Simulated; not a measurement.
All numbers below come from an electronic-structure code, DFT PBE, scalar-relativistic, plane waves, PAW. All cells share a 420 eV cutoff and Γ-centred k meshes spaced at most about 0.3 Å⁻¹ (about 0.25 or finer for metals, 2π included). No spin polarisation in the final relaxations.

All energies are static (0 K, no zero-point motion).

Two forms of IrRu4 were relaxed alike.

A.

```yaml
crystal:
  lattice:
    - [-3.02075, 3.02075, 1.91051]
    - [3.02075, -3.02075, 1.91051]
    - [3.02075, 3.02075, -1.91051]
  atoms:
    - { symbol: Ru, position: [0.90155, 0.69795, 0.59950] }
    - { symbol: Ru, position: [0.30205, 0.90155, 0.20360] }
    - { symbol: Ru, position: [0.69795, 0.09845, 0.79640] }
    - { symbol: Ru, position: [0.09845, 0.30205, 0.40050] }
    - { symbol: Ir, position: [0.50000, 0.50000, 0.00000] }
```

B.

```yaml
crystal:
  lattice:
    - [2.72697, 0.00000, 0.00000]
    - [-1.36349, 2.36163, 0.00000]
    - [0.00000, 0.00000, 21.59193]
  atoms:
    - { symbol: Ru, position: [0.33333, 0.66667, 0.64826] }
    - { symbol: Ru, position: [0.33333, 0.66667, 0.85174] }
    - { symbol: Ru, position: [0.33333, 0.66667, 0.04978] }
    - { symbol: Ru, position: [0.33333, 0.66667, 0.45022] }
    - { symbol: Ru, position: [0.66667, 0.33333, 0.95022] }
    - { symbol: Ru, position: [0.66667, 0.33333, 0.14826] }
    - { symbol: Ru, position: [0.66667, 0.33333, 0.35174] }
    - { symbol: Ru, position: [0.66667, 0.33333, 0.54978] }
    - { symbol: Ir, position: [0.33333, 0.66667, 0.25000] }
    - { symbol: Ir, position: [0.66667, 0.33333, 0.75000] }
```

Task: Which is lower in energy, and by how much?

Result: B is lower, by 66 meV/atom. A has Ru and Ir ordered on fcc sites, space group I4/m (No. 87), 13.9 Å³/atom and no gap on its mesh; B has Ru and Ir ordered on hcp sites, space group P6_3/mmc (No. 194), 13.9 Å³/atom and no gap. In A, around Ru lie 9 Ru at 2.67–2.72 Å and 3 Ir at 2.70–2.71 Å; around Ir lie 12 Ru at 2.70–2.71 Å. In B, around Ru on its first site lie 9 Ru at 2.65–2.73 Å and 3 Ir at 2.70 Å; Ru on its second site has 12 Ru at 2.65–2.73 Å; Ir is surrounded by 6 Ru at 2.70 Å and 6 Ir at 2.73 Å. Both come from invented guesses.

These runs have no spin–orbit coupling, which can matter for Ir. Cells relaxed within their symmetry can be saddle points.

Timing: of two of the runs behind this (PBE cell relaxation; inputs of 5 to 10 atoms), the shorter took 3.1 min of wall time and the longer 6.4 min, on one thread of Arm Neoverse V2. Launch command: `dft run input.yaml --threads 1 --pin off --max-ram 2560MiB --backend cpu --events-out ev --progress --plain --runs-dir out`. The hosts were shared with other jobs. The program was a development build.
